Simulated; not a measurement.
## VMo$_{3}$S$_{8}$ (P-6m2) at 3 levels of theory

One geometry, relaxed with PBE; plane waves with PAW potentials, scalar-relativistic. Collinear spin, ending at -0.9 μB a primitive cell. Gaps are the least over mesh and band path; pressure is positive in compression.

```xyz
12
Lattice="3.1844 0.0000 0.0000 -1.5922 2.7578 0.0000 0.0000 0.0000 28.7622" Properties=species:S:1:pos:R:3 pbc="T T T"
V     0.0000    1.8385   14.3811
Mo    0.0000    1.8385    0.0000
Mo    1.5922    0.9193    7.3340
Mo    1.5922    0.9193   21.4282
S     0.0000    1.8385    5.7715
S     0.0000    1.8385   19.8659
S     1.5922    0.9193   27.1996
S     1.5922    0.9193   12.8942
S     0.0000    1.8385    8.8963
S     0.0000    1.8385   22.9907
S     1.5922    0.9193    1.5626
S     1.5922    0.9193   15.8680
```

| level | cutoff (eV) | k mesh | gap (eV) | pressure (GPa) | largest moment (μB) |
| --- | --- | --- | --- | --- | --- |
| PBE | 420 | 12×12×2 | 0 | 0.0 | 0.77 |

**Question.** What comes out on the same cell with r2SCAN, LDA?

**Answer.**
| level | cutoff (eV) | k mesh | gap (eV) | pressure (GPa) | largest moment (μB) |
| --- | --- | --- | --- | --- | --- |
| r2SCAN | 500 | 12×12×2 | 0.20 | -0.9 | 0.93 |
| LDA | 420 | 12×12×2 | 0 | -6.2 | 0.46 |

The state reached may not be the lowest one. The cell holds layers, chains or molecules and no dispersion correction was added, so their binding is poorly described.

The cell was found from a structure generator's guess, not taken from experiment.

Timing: 4 of the runs behind this (inputs of 12 atoms) took 6.4 to 16 min of wall time each, on 4 threads of AMD EPYC (Zen 3). Of these: LDA single point, 8 min; r2SCAN single point, 15 min; PBE cell relaxation, 16 min. Launch command: `dft run input.yaml --threads 4 --pin off --max-ram 8192MiB --backend cpu --events-out ev --progress --plain --runs-dir out`. Each time covers all that its run computed. The hosts were shared, and the program was a development build.
